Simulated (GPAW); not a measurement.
# TiP (F-43m) in GPAW: further runs

Aim: see how the results for TiP move with the level of theory and the settings. Levels: r2SCAN, TPSS. Tasks: band structure.

Program: GPAW 26.7.0. These are calculated values, not measurements. Logs are shortened: lines on timing, memory, paths and dates and some standing lists are left out, and cuts for length are marked. The log counts tension as positive stress, the text compression.

## 1. Starting point

It takes space group F-43m (No. 216, cubic). Conventional cell: a = 5.551 Å, b = 5.551 Å, c = 5.551 Å, α = 90.00°, β = 90.00°, γ = 90.00°. Ti (site symmetry -43m) has 4 P at 2.40 Å as nearest neighbours. P (site symmetry -43m) is surrounded by 4 Ti at 2.40 Å.

The cell was built by a generator and needn't be a form met in nature.

## 2. Band structure, r2SCAN

Input file run.py:

```python
from ase.dft.bandgap import bandgap
from ase.io import read, write
from ase.units import GPa
from gpaw import GPAW, PW

atoms = read('TiP.xyz')

calc = GPAW(mode=PW(600),
            xc='MGGA_X_R2SCAN+MGGA_C_R2SCAN',
            kpts={'size': (8, 8, 8), 'gamma': True},
            occupations={'name': 'fermi-dirac', 'width': 0.05},
            nbands=19,
            convergence={'density': 1e-05, 'energy': 1e-05},
            maxiter=150,
            txt='gpaw.txt')
atoms.calc = calc
energy = atoms.get_potential_energy()
forces = atoms.get_forces()
stress = atoms.get_stress()
calc.write('gs.gpw')
write('result.traj', atoms)
print(f'Energy: {energy:.6f} eV')
print('Forces (eV/A):')
print(forces.round(4))
print('Stress (GPa):', (stress / GPa).round(3))
print('Fermi level:', round(calc.get_fermi_level(), 4), 'eV')
print(f'Gap: {bandgap(calc)[0]:.4f} eV, direct: {bandgap(calc, direct=True)[0]:.4f} eV')

path = atoms.cell.bandpath('GXWKGLUWLK,UX', npoints=100, eps=1e-4)
bs_calc = calc.fixed_density(kpts=path, symmetry='off', nbands=30,
                             convergence={'bands': 'CBM+6.0', 'eigenstates': 1e-6}, txt='bands.txt')
bs = bs_calc.band_structure()
bs.write('bs.json')
print(f'Gap on the path: {bandgap(bs_calc)[0]:.4f} eV')
```

Input file TiP.xyz:

```xyz
2
Lattice="0.0000000000 2.7753000000 2.7753000000 2.7753000000 0.0000000000 2.7753000000 2.7753000000 2.7753000000 0.0000000000" Properties=species:S:1:pos:R:3 pbc="T T T"
Ti     2.7753000000      2.7753000000      2.7753000000
P      1.3876500000      1.3876500000      1.3876500000
```

Potentials or basis: GPAW PAW data sets (gpaw-data 1.2.1), pw.

Command:

```
$ OMP_NUM_THREADS=1 python run.py
```

gpaw.txt:

```text
__  _  _
 | _ |_)|_||  |
 |__||  | ||/\| - 26.7.0

Input parameters:
  mode=PW(ecut=600.0),
  convergence={'density': 1e-05, 'energy': 1e-05},
  kpts=MonkhorstPack(size=(8, 8, 8), gamma=True),
  maxiter=150,
  nbands=19,
  occupations=Occupations(name='fermi-dirac', width=0.05),
  xc=XC(name='MGGA_X_R2SCAN+MGGA_C_R2SCAN')

Diagonalizing LCAO Hamiltonian
Converting LCAO to pw mode

           Ti

       P

Atoms  # Å, Bohr magnetons
|   | symbol |        x |        y |        z |    initial magnetic moments |
|---|--------|----------|----------|----------|-----------------------------|
| 0 |     Ti | 2.775300 | 2.775300 | 2.775300 | ( 0.0000,  0.0000,  0.0000) |
| 1 |      P | 1.387650 | 1.387650 | 1.387650 | ( 0.0000,  0.0000,  0.0000) |

Unit cell  # Å
| periodic |        x |        y |        z |  lengths |    angles |
|----------|----------|----------|----------|----------|-----------|
|      yes | 0.000000 | 2.775300 | 2.775300 | 3.924867 | 60.000000 |
|      yes | 2.775300 | 0.000000 | 2.775300 | 3.924867 | 60.000000 |
|      yes | 2.775300 | 2.775300 | 0.000000 | 3.924867 | 60.000000 |

Number of symmetries: 24
Symmetry operations  # r_c * U_cc + t_c -> r_c
|    | kind |            matrix            |
|----|------|------------------------------|
|  0 |  E   |  1, 0, 0,  0, 1, 0,  0, 0, 1 |
|  1 |  σ   |  1, 0, 0,  0, 0, 1,  0, 1, 0 |
|  2 |  σ   |  1, 0,-1,  0, 1,-1,  0, 0,-1 |
|  3 |  C3  |  1, 0,-1,  0, 0,-1,  0, 1,-1 |
|  4 |  C3  |  1,-1, 0,  0,-1, 1,  0,-1, 0 |
|  5 |  σ   |  1,-1, 0,  0,-1, 0,  0,-1, 1 |
|  6 |  σ   |  0, 1, 0,  1, 0, 0,  0, 0, 1 |
|  7 |  C3  |  0, 1, 0,  0, 0, 1,  1, 0, 0 |
|  8 |  C2  |  0, 1,-1,  1, 0,-1,  0, 0,-1 |
|  9 |  S4  |  0, 1,-1,  0, 0,-1,  1, 0,-1 |
| 10 |  C3  |  0, 0, 1,  1, 0, 0,  0, 1, 0 |
| 11 |  σ   |  0, 0, 1,  0, 1, 0,  1, 0, 0 |
| 12 |  S4  |  0, 0,-1,  1, 0,-1,  0, 1,-1 |
| 13 |  C3  |  0, 0,-1,  0, 1,-1,  1, 0,-1 |
| 14 |  S4  |  0,-1, 1,  1,-1, 0,  0,-1, 0 |
| 15 |  C2  |  0,-1, 1,  0,-1, 0,  1,-1, 0 |
| 16 |  C3  |  0,-1, 0,  1,-1, 0,  0,-1, 1 |
| 17 |  S4  |  0,-1, 0,  0,-1, 1,  1,-1, 0 |
| 18 |  S4  | -1, 1, 0, -1, 0, 1, -1, 0, 0 |
| 19 |  C3  | -1, 1, 0, -1, 0, 0, -1, 0, 1 |
| 20 |  C3  | -1, 0, 1, -1, 1, 0, -1, 0, 0 |
| 21 |  S4  | -1, 0, 1, -1, 0, 0, -1, 1, 0 |
| 22 |  σ   | -1, 0, 0, -1, 1, 0, -1, 0, 1 |
| 23 |  C2  | -1, 0, 0, -1, 0, 1, -1, 1, 0 |

BZ-sampling:
  Number of BZ points: 512
  Number of IBZ points: 29

  Monkhorst-Pack size: [8, 8, 8]
  Monkhorst-Pack shift: [0.0625, 0.0625, 0.0625]

K-points  # in reciprocal-cell coordinates
|     |                                coordinates |     weight |
|-----|--------------------------------------------|------------|
|   0 | (  0.00000000,   0.00000000,   0.00000000) | 0.00195312 |
|   1 | (  0.12500000,   0.12500000,   0.00000000) | 0.01171875 |
|   2 | (  0.12500000,   0.12500000,   0.12500000) | 0.01562500 |
|   3 | (  0.25000000,   0.12500000,   0.12500000) | 0.02343750 |
|   4 | (  0.25000000,   0.25000000,   0.00000000) | 0.01171875 |
|   5 | (  0.25000000,   0.25000000,   0.12500000) | 0.04687500 |
|   6 | (  0.25000000,   0.25000000,   0.25000000) | 0.01562500 |
|   7 | (  0.37500000,   0.25000000,  -0.37500000) | 0.04687500 |
|   8 | (  0.37500000,   0.25000000,   0.12500000) | 0.04687500 |
|   9 | (  0.37500000,   0.25000000,   0.25000000) | 0.04687500 |
| ... |                                            |            |
|  28 | (  0.50000000,   0.50000000,   0.50000000) | 0.00781250 |

Plane wave coefficients: 1458
Cutoff: 600.0 eV

Spin-components: 1 (collinear spins)
Bands:           19
Projectors:      11
Spin-degeneracy: 2
Datatype:        complex128

Parallelization:
  kpt:    1
  domain: 1
  band:   1

Density:
  Valence electrons: 17.0
  Components: 1
  Grid points: [24 24 24]
  Charge: 0.0  # |e|

Potential:
  Grid points: [24 24 24]

species:
  Ti:
    name:    Titanium
    Z:       22.0
    valence: 12
    core:    10
    charge:  0.0  # [|e|]
    compensation charges:
      type: gauss
      rc: 0.38  # [Å]
      lmax: 2
    cutoffs:
      filter: 2.23  # [Å]
      core: 1.02  # [Å]
    projectors
    | kind |    occ | energy [eV] | rcut [Å] |
    |------|--------|-------------|----------|
    |   3s |  2.000 |     -62.623 |    1.270 |
    |   4s |  2.000 |      -4.466 |    1.270 |
    |   3p |  6.000 |     -38.862 |    1.058 |
    |   4p |  0.000 |      -1.466 |    1.058 |
    |   3d |  2.000 |      -4.258 |    1.058 |
    |    d |        |      22.953 |    1.058 |

    Using partial waves for Ti as LCAO basis

  P:
    name:    Phosphorus
    Z:       15.0
    valence: 5
    core:    10
    charge:  0.0  # [|e|]
    compensation charges:
      type: gauss
      rc: 0.30  # [Å]
      lmax: 2
    cutoffs:
      filter: 1.69  # [Å]
      core: 1.81  # [Å]
    projectors
    | kind |    occ | energy [eV] | rcut [Å] |
    |------|--------|-------------|----------|
    |   3s |  2.000 |     -13.968 |    0.953 |
    |   3p |  3.000 |      -5.506 |    0.953 |
    |    s |        |      13.244 |    0.953 |
    |    p |        |      21.705 |    0.953 |
    |    d |        |       0.000 |    0.953 |

    Using partial waves for P as LCAO basis

Reference energy: -32526.927940  # eV

eigensolver:
  PPCG
  Converge bands: occupied
  niter=2

density mixing:
  MSR1-Mixer
  Pratt-step length: 0.05
  Maximum mixing coefficient: 0.75
  Old densities: 10
  SVD Regularization: 0.005
  Good broyden scale: 1.0
  Trust region scale: 1.0
  Backstep threshold: 4.0
  History deletion threshold: 6.0
  Fourier metric: weight=20.0, sigma=0.015

occupation numbers:
  Fermi-Dirac:
    width: 0.0500  # eV

poisson solver:
  ecut: 4800.0  # eV

xc functional:
  name: MGGA_X_R2SCAN+MGGA_C_R2SCAN with 2 nearest neighbor stencil

convergence criteria:
- Maximum integral of absolute [dens]ity change: 1e-05 electrons / valence electron
- Maximum [total energy] change in last 3 cyles: 1e-05 eV / valence electron
- Maximum integral of absolute [eigenst]ate change: 4e-08 eV^2 / valence electron
maximum number of iterations: 150

SCF iterations
|iter     | |      energy | eigst |  dens |
|---------|-|-------------|-------|-------|
|iter:   1| |  -26.495065 | +0.08 |       |
|iter:   2| |  -21.833247 | -1.35 | -1.02 |
|iter:   3| |  -23.134822 | -0.64 | -1.02 |
|iter:   4| |  -21.454809 | -1.19 | -0.83 |
|iter:   5| |  -21.514995 | -2.43 | -1.58 |
|iter:   6| |  -21.516154 | -3.33 | -2.10 |
|iter:   7| |  -21.515468 | -4.41 | -2.53 |
|iter:   8| |  -21.515497 | -5.26 | -3.19 |
|iter:   9| |  -21.515507c| -6.30 | -3.70 |
|iter:  10| |  -21.515507c| -7.33 | -4.20 |
|iter:  11| |  -21.515507c| -7.60c| -5.04c|

Converged in 11 steps
Energy contributions relative to reference atoms: (reference = -32526.927940)

Energy contributions:
  Kinetic:          10.459886
  Coulomb:         -10.977107
  Zero:             -0.202950
  External:          0.000000
  Xc:              -20.788615
  Entropy:          -0.013442
  Spinorbit:         0.000000
  ----------------------------
  Free energy:     -21.522228
  Extrapolated:    -21.515507

dipole moment: (-3.340670, -3.340670, -3.340670)  # |e|*Ang

Fermi level: 5.698
Eigenvalues  # (at kpt = [0.000, 0.000, 0.000])
| band index |      eig [eV] | occ [0-2] |
|------------|---------------|-----------|
|          0 |       -54.272 |     2.000 |
|          1 |       -29.473 |     2.000 |
|          2 |       -29.473 |     2.000 |
|          3 |       -29.473 |     2.000 |
|          4 |        -6.089 |     2.000 |
|          5 |         2.656 |     2.000 |
|          6 |         2.656 |     2.000 |
|          7 |         2.656 |     2.000 |
|          8 |         6.275 |     0.000 |
|          9 |         6.275 |     0.000 |
|         10 |         9.683 |     0.000 |
|         11 |        10.591 |     0.000 |
|         12 |        10.591 |     0.000 |
|         13 |        10.591 |     0.000 |
|         14 |        13.489 |     0.000 |
|         15 |        13.489 |     0.000 |
|        ... |               |           |
|         18 |        18.283 |     0.000 |

No gap
No difference between direct/indirect transitions

Forces  # eV/Ang
|        x |        y |        z |
|----------|----------|----------|
| -0.00000 |  0.00000 |  0.00000 |  # Ti   0
| -0.00000 | -0.00000 | -0.00000 |  # P    1

Stress tensor  # eV/Ang^3
|         x |         y |         z |
|-----------|-----------|-----------|
|  0.004676 | -0.000000 | -0.000000 |
| -0.000000 |  0.004676 | -0.000000 |
| -0.000000 | -0.000000 |  0.004676 |

# Writing to gs.gpw (mode='')
```

stdout:

```text
Energy: -21.515507 eV
Forces (eV/A):
[[-0.  0.  0.]
 [-0. -0. -0.]]
Stress (GPa): [ 0.749  0.749  0.749 -0.    -0.    -0.   ]
Fermi level: 5.6977 eV
Gap: 0.0000 eV, direct: 0.0000 eV
Gap on the path: 0.0000 eV
```

Wall time 3.1 min (1 thread of Intel Xeon Platinum 8259CL at 2.50GHz (Skylake/Cascade Lake), shared host); peak memory 0.38 GiB.

What came out:

| Quantity | Value |
| --- | --- |
| Free energy | -21.5222 eV |
| Pressure | -0.7 GPa |
| Band gap along the path | none (metal or under the smearing width) |

Levels at the corners of the path, in eV from the Fermi level:
```csv
point,band 4,band 5,band 6,band 7,band 8,band 9,band 10,band 11,band 12,band 13
Γ,-35.17,-11.79,-3.04,-3.04,-3.04,0.58,0.58,3.99,4.89,4.89
X,-35.19,-10.26,-4.65,-2.23,-2.23,-0.71,1.16,1.30,1.42,1.42
W,-35.19,-10.26,-3.88,-3.34,-2.35,-0.75,0.30,1.28,1.69,2.68
K,-35.18,-10.29,-4.17,-3.08,-2.35,-0.60,0.72,0.92,2.08,2.33
Γ,-35.17,-11.79,-3.04,-3.04,-3.04,0.58,0.58,3.99,4.89,4.89
L,-35.18,-10.64,-4.56,-2.71,-2.71,0.83,0.83,0.86,3.06,3.06
U,-35.18,-10.29,-4.17,-3.08,-2.35,-0.60,0.72,0.92,2.08,2.33
W,-35.19,-10.26,-3.88,-3.34,-2.35,-0.75,0.30,1.28,1.69,2.68
L,-35.18,-10.64,-4.56,-2.71,-2.71,0.83,0.83,0.86,3.06,3.06
K,-35.18,-10.29,-4.17,-3.08,-2.35,-0.60,0.72,0.92,2.08,2.33
U,-35.18,-10.29,-4.17,-3.08,-2.35,-0.60,0.72,0.92,2.08,2.33
X,-35.19,-10.26,-4.65,-2.23,-2.23,-0.71,1.16,1.30,1.42,1.42
```

Caveat: the PAW data sets were made with another functional, which shifts forces and pressure a little.

## 3. Band structure, TPSS

run.py, as its differences from that of step 2:

```diff
@@ -8,3 +8,3 @@
 calc = GPAW(mode=PW(600),
-            xc='MGGA_X_R2SCAN+MGGA_C_R2SCAN',
+            xc='MGGA_X_TPSS+MGGA_C_TPSS',
             kpts={'size': (8, 8, 8), 'gamma': True},
@@ -13,2 +13,3 @@
             convergence={'density': 1e-05, 'energy': 1e-05},
+            eigensolver='davidson',
             maxiter=150,
```

TiP.xyz is that of step 2.

Potentials or basis: GPAW PAW data sets (gpaw-data 1.2.1), pw.

Command:

```
$ OMP_NUM_THREADS=1 python run.py
```

gpaw.txt:

```text
__  _  _
 | _ |_)|_||  |
 |__||  | ||/\| - 26.7.0

Input parameters:
  mode=PW(ecut=600.0),
  convergence={'density': 1e-05, 'energy': 1e-05},
  eigensolver=Davidson(niter=2),
  kpts=MonkhorstPack(size=(8, 8, 8), gamma=True),
  maxiter=150,
  nbands=19,
  occupations=Occupations(name='fermi-dirac', width=0.05),
  xc=XC(name='MGGA_X_TPSS+MGGA_C_TPSS')

Diagonalizing LCAO Hamiltonian
Converting LCAO to pw mode

           Ti

       P

Atoms  # Å, Bohr magnetons
|   | symbol |        x |        y |        z |    initial magnetic moments |
|---|--------|----------|----------|----------|-----------------------------|
| 0 |     Ti | 2.775300 | 2.775300 | 2.775300 | ( 0.0000,  0.0000,  0.0000) |
| 1 |      P | 1.387650 | 1.387650 | 1.387650 | ( 0.0000,  0.0000,  0.0000) |

Unit cell  # Å
| periodic |        x |        y |        z |  lengths |    angles |
|----------|----------|----------|----------|----------|-----------|
|      yes | 0.000000 | 2.775300 | 2.775300 | 3.924867 | 60.000000 |
|      yes | 2.775300 | 0.000000 | 2.775300 | 3.924867 | 60.000000 |
|      yes | 2.775300 | 2.775300 | 0.000000 | 3.924867 | 60.000000 |

Number of symmetries: 24
Symmetry operations  # r_c * U_cc + t_c -> r_c
|    | kind |            matrix            |
|----|------|------------------------------|
|  0 |  E   |  1, 0, 0,  0, 1, 0,  0, 0, 1 |
|  1 |  σ   |  1, 0, 0,  0, 0, 1,  0, 1, 0 |
|  2 |  σ   |  1, 0,-1,  0, 1,-1,  0, 0,-1 |
|  3 |  C3  |  1, 0,-1,  0, 0,-1,  0, 1,-1 |
|  4 |  C3  |  1,-1, 0,  0,-1, 1,  0,-1, 0 |
[... 154 lines left out ...]
|iter:   1| |  190.405698 | +4.33 |       |
|iter:   2| |  -22.416467 | +1.93 | -0.13 |
|iter:   3| |  -25.377181 | +0.67 | -0.95 |
|iter:   4| |  -25.040575 | -0.67 | -0.93 |
|iter:   5| |  -24.624191 | -1.63 | -1.02 |
|iter:   6| |  -24.665138 | -1.71 | -1.22 |
|iter:   7| |  -24.801797 | -1.92 | -1.29 |
|iter:   8| |  -24.664814 | -2.71 | -1.33 |
|iter:   9| |  -24.603786 | -2.68 | -1.54 |
|iter:  10| |  -24.599937 | -3.65 | -1.80 |
|iter:  11| |  -24.595254 | -4.02 | -1.86 |
|iter:  12| |  -24.578817 | -2.86 | -1.91 |
|iter:  13| |  -24.579187 | -3.88 | -2.45 |
|iter:  14| |  -24.579299 | -4.95 | -2.96 |
|iter:  15| |  -24.579317c| -5.66 | -3.40 |
|iter:  16| |  -24.579316c| -6.60 | -4.02 |
|iter:  17| |  -24.579316c| -7.59c| -4.82 |
|iter:  18| |  -24.579316c| -8.33c| -5.21c|

Converged in 18 steps
Energy contributions relative to reference atoms: (reference = -32526.927940)

Energy contributions:
  Kinetic:          12.686229
  Coulomb:         -13.470453
  Zero:              0.061193
  External:          0.000000
  Xc:              -23.848635
  Entropy:          -0.015300
  Spinorbit:         0.000000
  ----------------------------
  Free energy:     -24.586966
  Extrapolated:    -24.579316

dipole moment: (-3.356591, -3.356591, -3.356591)  # |e|*Ang

Fermi level: 5.630
Eigenvalues  # (at kpt = [0.000, 0.000, 0.000])
| band index |      eig [eV] | occ [0-2] |
|------------|---------------|-----------|
|          0 |       -52.864 |     2.000 |
|          1 |       -28.639 |     2.000 |
|          2 |       -28.639 |     2.000 |
|          3 |       -28.639 |     2.000 |
|          4 |        -5.746 |     2.000 |
|          5 |         2.818 |     2.000 |
[... 8 lines left out ...]
|         14 |        13.208 |     0.000 |
|         15 |        13.208 |     0.000 |
|        ... |               |           |
|         18 |        18.537 |     0.000 |

No gap
No difference between direct/indirect transitions

Forces  # eV/Ang
|       x |        y |        z |
|---------|----------|----------|
| 0.00000 | -0.00000 |  0.00000 |  # Ti   0
| 0.00000 |  0.00000 | -0.00000 |  # P    1

Stress tensor  # eV/Ang^3
|         x |         y |         z |
|-----------|-----------|-----------|
|  0.003179 | -0.000000 | -0.000000 |
| -0.000000 |  0.003179 |  0.000000 |
| -0.000000 |  0.000000 |  0.003179 |

# Writing to gs.gpw (mode='')
```

bands.txt:

```text
Diagonalizing LCAO Hamiltonian
Converting LCAO to pw mode
convergence criteria:
- Maximum integral of absolute [eigenst]ate change: 1e-06 eV^2 / valence electron
maximum number of iterations: 150

SCF iterations
|iter     | |      energy | eigst |  dens |
|---------|-|-------------|-------|-------|
[... 108 lines left out ...]
         [0.375     , 0.375     , 0.75      ],
         [0.625     , 0.25      , 0.625     ],
         [0.60416667, 0.20833333, 0.60416667],
         [0.58333333, 0.16666667, 0.58333333],
         [0.5625    , 0.125     , 0.5625    ],
         [0.54166667, 0.08333333, 0.54166667],
         [0.52083333, 0.04166667, 0.52083333],
         [0.5       , 0.        , 0.5       ]])),
  maxiter=150,
  nbands=30,
  occupations=Occupations(name='fermi-dirac', width=0.05),
  symmetry=Symmetry(point_group=False, time_reversal=False),
  xc=XC(name='MGGA_X_TPSS+MGGA_C_TPSS')
```

Run time: 3.8 min. Hardware: 1 thread of Intel Xeon Platinum 8259CL at 2.50GHz (Skylake/Cascade Lake), shared host; peak memory 0.38 GiB.

Results:

* Free energy: -24.5870 eV
* Pressure: -0.5 GPa
* Band gap along the path: none (metal or under the smearing width)

Levels at the corners of the path, in eV from the Fermi level:
| point | band 7 | band 8 | band 9 | band 10 | band 11 | band 12 |
| --- | --- | --- | --- | --- | --- | --- |
| Γ | -2.81 | -2.81 | 0.51 | 0.51 | 3.60 | 4.78 |
| X | -2.02 | -2.02 | -0.71 | 1.10 | 1.20 | 1.41 |
| W | -3.15 | -2.15 | -0.72 | 0.34 | 1.19 | 1.65 |
| K | -2.89 | -2.14 | -0.56 | 0.69 | 0.91 | 1.99 |
| Γ | -2.81 | -2.81 | 0.51 | 0.51 | 3.60 | 4.78 |
| L | -2.51 | -2.51 | 0.78 | 0.78 | 0.87 | 2.99 |
| U | -2.89 | -2.14 | -0.56 | 0.69 | 0.91 | 1.99 |
| W | -3.15 | -2.15 | -0.72 | 0.34 | 1.19 | 1.65 |
| L | -2.51 | -2.51 | 0.78 | 0.78 | 0.87 | 2.99 |
| K | -2.89 | -2.14 | -0.56 | 0.69 | 0.91 | 1.99 |
| U | -2.89 | -2.14 | -0.56 | 0.69 | 0.91 | 1.99 |
| X | -2.02 | -2.02 | -0.71 | 1.10 | 1.20 | 1.41 |

Caveat: the PAW data sets were made with another functional, which shifts forces and pressure a little.
